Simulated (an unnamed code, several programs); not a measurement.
Wurtzite KI (no longer in that coordination), relaxed with r2SCAN in the unnamed code (plane waves, PAW): the symmetry is P6_3/mmc (No. 194, hexagonal); a = 6.039 Å, c = 7.039 Å in the conventional setting, 55.59 Å³ an atom. K is surrounded by 5 I at 3.49–3.52 Å; I is surrounded by 5 K at 3.49–3.52 Å. The cell was then scaled with its shape and fractional coordinates held, which makes it stiffer than a relaxed compression. Values at 0 K without nuclear motion; spin polarisation is off, and the phase may be a hypothetical one.

```
V (Å³/atom)  E (meV/atom)
     52.253          6.71
     55.588          0.00
     57.256          1.30
     58.924          5.04
```

Question: Pass a cubic E = c₀ + c₁u + c₂u² + c₃u³, with u = V − 56.005 Å³, through these points.

Answer: c₀ = 0.07, c₁ = +0.379, c₂ = 0.506, c₃ = -0.0179 (meV and Å³).

Question: Where is the minimum, and what bulk modulus follows?

Answer: dE/du = 0 at u = -0.368, so V₀ = 55.64 Å³. B = V₀ d²E/dV² = 55.64 × (2c₂ + 6c₃u) = 55.64 × 1.051 = 58 meV/Å³, and 1 meV/Å³ is 0.16022 GPa: 9 GPa. A third-order Birch-Murnaghan fit to all five points gives 55.63 Å³ and 9 GPa.

Question: Predict the energy and the pressure at the withheld volume, 53.921 Å³.

Answer: With u = -2.084: E ≈ 1.64 meV and P = −dE/dV ≈ +0.31 GPa. The run gives 1.62 meV and, from its stress, +0.31 GPa.

Cost: 5 of the runs behind this (r2SCAN single point; inputs of 4 atoms) took 17 to 18 s of wall time each (median 18 s), on 2 threads of Arm Neoverse N1. Launch command: `dft run input.yaml --threads 2 --pin off --max-ram 2764MiB --backend cpu --events-out ev --progress --plain --runs-dir out`. The hosts were shared, and the unnamed code was a development build.
